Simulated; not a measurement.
# Structures of RbH₃: which is lowest?

Plane-wave DFT with scalar-relativistic PAW potentials, cutoff 420 eV, Γ-centred meshes chosen by cell and gap, Gaussian smearing with energies taken to zero width. Every cell was relaxed (cell and atoms) in a run of its own, within the symmetry of its start. Functional: PBE.

Relaxed structures (starts from databases or built by putting these elements on another compound's sites):
A. Pm-3n, 8 atoms in the computed cell, a = 5.052 Å; sites (symmetry × multiplicity) Rb m-3. × 2, H -4m.2 × 6; start: built
B. R-3c, 8 atoms in the computed cell, a = 6.103 Å, c = 11.065 Å; sites (symmetry × multiplicity) Rb -3. × 6, H .2 × 18; start: built
C. Fm-3m, 4 atoms in the computed cell, a = 6.345 Å; sites (symmetry × multiplicity) Rb m-3m × 4, H -43m × 8 + m-3m × 4; start: built

Problem. Rank them by energy. Could pressure change the order?

Solution.
| structure | group | E − E(lowest) (meV/atom) | V (Å³/atom) | gap on mesh (eV) |
| --- | --- | --- | --- | --- |
| B | R-3c | 0.0 | 14.87 | 0.00 |
| A | Pm-3n | 269 | 16.11 | 0.00 |
| C | Fm-3m | 275 | 15.97 | 0.00 |

B is lowest, 269 meV/atom under A. The lowest is also the densest of these, so pressure wouldn't bring one of the others in at first order. Other structures may lie lower than all of these, and vibrations aren't counted.

Time and hardware: 3 timed runs behind this (PBE cell relaxation; inputs of 4 to 8 atoms) took 17 s to 2.1 min of wall time each, on one thread of Intel Xeon Platinum 8259CL (Skylake/Cascade Lake). Launch command: `dft run input.yaml --threads 1 --pin off --max-ram 2560MiB --backend cpu --events-out ev --progress --plain --runs-dir out`. The hosts were shared, and the program was a development build.
